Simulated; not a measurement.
**HfCo (CsCl-type structure)**

**The experiment.** The Crystallography Open Database holds a cell as deposited of cubic HfCo (space group Pm-3m), temperature not stated (1979): a = 3.164 Å, 15.84 Å³/atom.

Level of theory: DFT, PBE, scalar-relativistic, collinear spin; plane waves to 420 eV with PAW datasets, 10×10×10 k-mesh, Gaussian smearing of 0.05 eV. The datasets are the program's generated set soft_2.

Space group Pm-3m (No. 221). a = 3.165 Å, b = 3.165 Å, c = 3.165 Å, α = 90.00°, β = 90.00°, γ = 90.00°
```csv
atom,site,symmetry,x,y,z
Hf,1a,m-3m,0.0000,0.0000,0.0000
Co,1b,m-3m,0.5000,0.5000,0.5000
```

The start was a prototype's sites filled with these elements; the Crystallography Open Database holds the compound in this structure.

Magnetic state: ferromagnetic, site spin moments Hf -0.06; Co 0.96 μB.

The cell above was scaled in volume, its shape and atoms being fixed by the lattice's symmetry. Energies are counted from the cell above.

```
V (Å³/atom)  ΔE (meV/atom)  P from the stress (GPa)
     14.981          24.38                     9.57
     15.219          12.44                     6.60
     15.536           2.91                     3.07
     15.853           0.00                    -0.06
     16.170           2.86                    -2.82
     16.487          10.94                    -5.31
     16.963          31.68                    -8.56
     17.438          61.48                   -11.50
```

Do the energies and the pressures agree? Compare −ΔE/ΔV between neighbouring points (1 meV/Å³ = 0.1602 GPa) with the mean of their pressures.

```
interval (Å³/atom)  −ΔE/ΔV (GPa)  mean P (GPa)
    14.98 to 15.22           8.0           8.1
    15.22 to 15.54           4.8           4.8
    15.54 to 15.85           1.5           1.5
    15.85 to 16.17          -1.4          -1.4
    16.17 to 16.49          -4.1          -4.1
    16.49 to 16.96          -7.0          -6.9
    16.96 to 17.44         -10.0         -10.0
```
They differ by 0.05 GPa at most.

What do the two routes give for V0, B0 and B0′?

A third-order Birch–Murnaghan fit of the energies: V0 = 15.85 Å³/atom, B0 = 148 GPa, B0′ = 4.5. A polynomial of P in ln V, with B = −dP/d ln V at P = 0: V0 = 15.85 Å³/atom, B0 = 147 GPa, B0′ = 5.0. B0′ isn't converged to its last digit.

The largest spin moment goes from 0.83 to 1.21 μB along the curve.

B0·V0 = 147.8 GPa × 15.85 Å³ = 14.62 eV/atom sets the scale: near the minimum ΔE ≈ ½ B0 V0 x², with x = V/V0 − 1, and a pressure of 1.5 GPa squeezes the volume by about 1 %. At the ends of the curve: x = −5.5 % predicts 22.0 meV/atom and the run gives 24.4; x = +10.0 % predicts 73.4 meV/atom and the run gives 61.5. The curve is steeper than the parabola on the compressed side and flatter on the expanded side: the bulk modulus rises with pressure.

The moment grows with the volume: wider spacing narrows the bands, and exchange then polarises them more fully.

**Comparison.** The computed cell (3.165 Å, 15.85 Å³/atom) differs from the database's by +0.1 % in volume, about +0.0 % in length. Agreement this close is partly luck: the calculation is for a static lattice, the crystal has zero-point motion and thermal expansion.

The moments change along the equation of state, so B0 holds a magnetic softening and is less sure. Scalar-relativistic only: spin–orbit splittings of the heavy atoms' levels are missing. The run wasn't fully tested for a lower electronic state. Site moments are of spin, integrated over atomic spheres. The run is a metal.

Cost: 8 of the runs behind this (inputs of 2 atoms) needed 6.5 to 16 s of wall time each (median 7 s), on 2 threads of Arm Neoverse V1. Launch command: `dft run input.yaml --threads 2 --pin off --max-ram 2662MiB --backend cpu --events-out ev --progress --plain --runs-dir out`. The hosts were shared, and the program was a development build.
